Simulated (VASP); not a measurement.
The system is GePd.

```
Ge Pd
1.0
     6.91000    0.00000    0.00000
     0.00000    3.70000    0.00000
     0.00000    0.00000    5.10000
Ge Pd
4 4
Direct
  0.96400 0.75000 0.39000
  0.03600 0.25000 0.61000
  0.46400 0.75000 0.11000
  0.53600 0.25000 0.89000
  0.82000 0.75000 0.87500
  0.18000 0.25000 0.12500
  0.32000 0.75000 0.62500
  0.68000 0.25000 0.37500
```

The cell was built by a generator and needn't be a form met in nature.

```yaml
Program: VASP 6.6.1
Task: relaxation of cell and atoms
Functional: PBE
Potentials_or_basis: VASP PAW PBE potentials, release 64 (Ge_d, Pd)
Cutoff: 520 eV
k_mesh: 3 × 5 × 4
Occupations: gaussian, width 0.15 eV
Spin: no spin polarisation
```

At the start: pressure 11.7 GPa; volume 16.30 Å³/atom.

Q: Where does the relaxation end?

A: Over 22 steps the energy falls by 378.3 meV/atom and the volume is 16.52 Å³/atom (+1.4 %); space group Pnma (No. 62, to 0.05 Å).

The path:
```csv
step,energy change (eV),largest force (eV/Å),pressure (GPa),volume (Å³)
1,0.0000,4.2044,11.68,130.39
2,-1.8981,0.6573,-10.51,153.69
3,-2.0038,1.1914,-7.52,147.77
4,-2.6872,0.2793,0.23,134.98
5,-2.6884,0.3216,1.18,134.35
6,-2.6884,0.2950,1.17,134.61
7,-2.7271,0.2847,0.21,135.62
8,-2.7480,0.2930,-0.65,136.88
9,-2.7491,0.3136,-1.59,137.30
10,-2.7784,0.2749,-1.52,136.20
11,-2.8198,0.2637,1.56,132.88
12,-2.8522,0.1890,0.78,133.49
13,-2.8970,0.0975,-1.23,134.88
14,-2.9059,0.0686,-1.58,135.42
15,-2.9369,0.0557,-1.42,134.41
16,-2.9840,0.0939,1.49,131.26
17,-2.9973,0.1300,0.99,131.40
18,-2.9973,0.0939,1.02,131.40
19,-3.0054,0.0721,0.39,132.23
20,-3.0084,0.0651,-0.35,132.98
21,-3.0139,0.0497,-0.71,132.78
22,-3.0262,0.0642,-0.16,132.15
```

Final structure:
```
Ge Pd
1.0
     5.79413    0.00000    0.00000
     0.00000    4.41460    0.00000
     0.00000    0.00000    5.16652
Ge Pd
4 4
Direct
  0.94389 0.75000 0.31555
  0.05611 0.25000 0.68445
  0.44389 0.75000 0.18445
  0.55611 0.25000 0.81555
  0.81088 0.75000 0.81212
  0.18912 0.25000 0.18788
  0.31088 0.75000 0.68788
  0.68912 0.25000 0.31212
```

Time and hardware: the PBE cell relaxation behind this (8 atoms in its input) took 8.7 min of wall time on 2 MPI ranks of Intel Xeon Platinum 8488C (Sapphire Rapids). Command: `mpirun -np 2 vasp_std > vasp.out`. The host was shared with other jobs.
